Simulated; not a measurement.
Method: DFT PBE, scalar-relativistic, plane waves, PAW. All cells share a 420 eV cutoff and Γ-centred k meshes spaced about 0.3 Å⁻¹ or finer (0.25 for metals, 2π included). No spin polarisation.

All energies are static (0 K, no zero-point motion).

Compare these two cells of Sn2TeAs2, each relaxed at this level.

A.

```xyz
5
Lattice="4.0913 0.0000 0.0000 -2.0457 3.5432 0.0000 0.0000 0.0000 9.1753" Properties=species:S:1:pos:R:3 pbc="T T T"
Sn    0.0000    0.0000    1.8363
Sn    0.0000    2.3621    7.5496
Te    0.0000    0.0000    5.6765
As    0.0000    2.3621    3.2792
As    2.0457    1.1811    0.0090
```

B.

```xyz
5
Lattice="3.0541 -2.8679 0.0000 3.0541 2.8679 0.0000 -0.5683 0.0000 7.8456" Properties=species:S:1:pos:R:3 pbc="T T T"
Sn    3.9850    0.0000    6.4433
Sn    1.5550    0.0000    1.4022
Te   -0.2841    0.0000    3.9228
As    1.2214    0.0000    6.3744
As    4.3186    0.0000    1.4711
```

Problem. Which would you expect to be lower, and how large is the difference?

Solution. A is lower, by 12 meV/atom. A has space group P3m1 (No. 156), 26.6 Å³/atom and no gap on its mesh; B has space group C2/m (No. 12), 27.5 Å³/atom and no gap. Counting As or Te atoms around Sn (for each partner element, those within 1.25 times its shortest distance or 1.15 times the sum of covalent radii, where it is the nearest in units of that sum or under 1.3; a plus sign parts groups by distance over the sum of covalent radii), A has Sn 6 and B has Sn 5+1. Both come from trial cells of a structure search, whose lowest cell (Amm2, 29.0 Å³/atom) lies 22 meV/atom below the lower of the two.

For metals, differences of a few meV/atom aren't resolved. No dispersion correction is applied, so the spacing and binding between layers, chains or molecules are poorly described (P3m1), and this can change margins and order among such cells. Spin–orbit coupling, which can matter for Te, is left out. Cells relaxed within their symmetry can be saddle points. Some structure types and database cells were kept out of the candidates from the start, so a known form may be missing.

Run times: 3 of the runs behind this (PBE cell relaxation; inputs of 5 atoms) took 2.7 to 6.3 min of wall time each, on one thread of Arm Neoverse V2. Launch command: `dft run input.yaml --threads 1 --pin off --max-ram 2560MiB --backend cpu --events-out ev --progress --plain --runs-dir out`. The hosts were shared, so the times are rough. The program was a development build.
